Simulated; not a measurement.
The calculation used DFT PBE, scalar-relativistic, plane waves, PAW. All cells share a 420 eV cutoff and Γ-centred k meshes spaced about 0.3 Å⁻¹ or finer (0.25 for metals, 2π included). No spin polarisation in the final relaxations.

These are static total energies at zero pressure. All come from trial cells, and lower structures may exist.

Question: Which of these relaxed structures of PtBr2 is the lowest in energy?
A.

```xyz
3
Lattice="4.7850 -1.8153 0.0000 4.7850 1.8153 0.0000 -3.0213 0.0000 6.6433" Properties=species:S:1:pos:R:3 pbc="T T T"
Pt    0.0000    0.0000    0.0000
Br    4.6281    0.0000    1.6446
Br    1.9206    0.0000    4.9986
```

B.

```xyz
6
Lattice="4.7169 0.0000 0.0000 0.0000 6.5654 0.0000 -0.3405 0.0000 6.5557" Properties=species:S:1:pos:R:3 pbc="T T T"
Pt    2.2719    1.6416    1.6387
Pt    2.1044    4.9243    4.9170
Br    1.6775    6.2064    0.3242
Br    1.5468    3.6415    2.8872
Br    2.8295    0.3588    3.6686
Br    2.6988    2.9237    6.2315
```

Answer: A. It has space group C2/m (No. 12); the next, B, with space group P2_1 (No. 4), lies 174 meV/atom higher. Counting Br atoms around Pt (those within 1.25 times the shortest such distance or 1.15 times the sum of covalent radii), the lowest and the next both have Pt 4.

Weakly bound directions are ill-defined at this level, which has no dispersion term (C2/m, P2_1), and this can change margins and order among such cells. Spin–orbit coupling, which can matter for Pt, is left out. With atoms moved at random, C2/m (by 10 meV/atom) fell into a lower structure. Without a clear test, and held by symmetry: P2_1.

Some candidate types were left out of the draw beforehand, so a known form may be missing.

Run times: 4 of the runs behind this (PBE cell relaxation; inputs of 3 to 6 atoms) needed 23 s to 2.7 min of wall time each, on one thread of Intel Xeon at 2.7 GHz. Launch command: `dft run input.yaml --threads 1 --pin off --max-ram 2560MiB --backend cpu --events-out ev --progress --plain --runs-dir out`. The hosts were shared, so the times are rough. The program was a development build.
